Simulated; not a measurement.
## ThF2 (CdI2-type structure)

Computed with an electronic-structure code (plane waves, PAW, 420 eV cutoff): PBE, scalar-relativistic, no spin polarisation, 12×12×6 k-mesh, Gaussian smearing of 0.05 eV. The datasets are the program's generated set soft_2.

```xyz
3
Lattice="3.3712 0.0000 0.0000 -1.6856 2.9196 0.0000 0.0000 0.0000 6.1049" Properties=species:S:1:pos:R:3 pbc="T T T"
Th    0.0000    0.0000    0.0000
F     0.0000    1.9464    1.5880
F     1.6856    0.9732    4.5169
```

The cell came from substitution into a structure type; whether the compound takes it is for experiment to say.

Cell and atoms are those of this level's equilibrium.

The cell has space group P-3m1 (read at 0.01 Å). In it the stress is 0.00, 0.00, 0.05, 0.00, 0.00, 0.00 GPa and the largest force component 0.004 eV/Å. Each change below starts from this cell, without further relaxation. Stress is in GPa, positive in compression, in the order xx, yy, zz, yz, xz, xy; energies are counted from the cell above and are free energies with the smearing's entropy, which match forces and stress in a metal.

Problem. What happens when atom 3 (F) is moved by 0.20 Å along z?

Solution. The energy changes by 178.2 meV per cell, and the force on it along the shift is -1.795 eV/Å (−F/u = 8.98 eV/Å²). Stress: 4.77, 4.77, 7.48, 0.00, 0.00, 0.00.
```
atom  Fx (eV/Å)     Fy      Fz
 Th1      0.000  0.000   1.567
  F2      0.000  0.000   0.228
  F3      0.000  0.000  -1.795
```
In a harmonic crystal the energy would rise by −½F·u = ½ × 8.98 × 0.20² eV = 179.5 meV, which matches.

Problem. What happens when atom 1 (Th) is moved by 0.05 Å along y?

Solution. The energy changes by 4.3 meV per cell, and the force on it along the shift is -0.172 eV/Å (−F/u = 3.45 eV/Å²). Stress: 0.06, 0.07, 0.15, 0.02, 0.00, 0.00.
```tsv
atom	Fx (eV/Å)	Fy	Fz
Th1	0.000	-0.172	-0.001
F2	0.000	0.088	0.007
F3	0.000	0.084	-0.007
```
In a harmonic crystal the energy would rise by −½F·u = ½ × 3.45 × 0.05² eV = 4.3 meV, which matches.

Problem. What stress follows from an engineering strain of -2 % in xz, atoms carried along?

Solution. 0.05, 0.04, 0.11, -0.02, 0.70, -0.07 GPa; the energy changes by 2.6 meV per cell.
```
atom  Fx (eV/Å)      Fy      Fz
 Th1      0.000   0.000   0.000
  F2      0.083  -0.002   0.003
  F3     -0.083   0.002  -0.003
```
The change of the stress over the strain gives a clamped-atom stiffness of about 35 GPa for this component.
In a harmonic crystal the energy would rise by V(½Cε² − σ₀ε), with σ₀ the stress of the unstrained cell, = 2.6 meV, which matches.

Problem. A single strain component, atoms carried along, gave the stress 0.05, -0.02, 0.07, -0.35, 0.00, 0.00. Which component, and about how large?

Solution. An engineering strain of 1 % in yz; the energy changes by 0.6 meV per cell.

Problem. All atoms and the cell are disturbed at random:
```xyz
3
Lattice="3.3796 0.0080 0.0489 -1.6829 2.9151 0.0000 0.0886 0.0512 6.0547" Properties=species:S:1:pos:R:3 pbc="T T T"
Th    0.0498   -0.0698    0.0461
F    -0.0389    1.9188    1.4873
F     1.7744    1.1253    4.5702
```
Give the energy change, the stress and the forces.

Solution. 168.9 meV per cell; stress 3.98, 4.72, 8.09, 1.12, 0.47, -0.51 GPa.
| atom | Fx (eV/Å) | Fy | Fz |
| --- | --- | --- | --- |
| Th1 | -0.390 | 0.522 | -0.996 |
| F2 | 0.259 | -0.136 | 1.529 |
| F3 | 0.131 | -0.385 | -0.533 |

Problem. All atoms and the cell are disturbed at random:
```xyz
3
Lattice="3.3777 0.0099 0.0081 -1.6803 2.8572 0.0200 0.0147 0.0504 6.0912" Properties=species:S:1:pos:R:3 pbc="T T T"
Th    0.0278   -0.0559   -0.0175
F    -0.0558    1.8022    1.5854
F     1.7401    1.1713    4.5515
```
Give the energy change, the stress and the forces.

Solution. 120.0 meV per cell; stress 1.77, 6.01, 5.36, 4.17, 0.94, -0.52 GPa.
```
atom  Fx (eV/Å)      Fy      Fz
 Th1     -0.148   0.525   0.658
  F2      0.187   0.227   0.292
  F3     -0.039  -0.753  -0.950
```

For elements this heavy, spin–orbit coupling would shift levels and gaps; it isn't included here. Compounds of this kind are often insulators, so the metal found may come from the functional, which lacks a U or exact exchange, or from the structure.

Cost: 7 timed runs behind this (PBE single point; inputs of 3 atoms) needed 4.7 to 27 s of wall time each (median 17 s), on 2 threads (processor not recorded). The program was a development build.
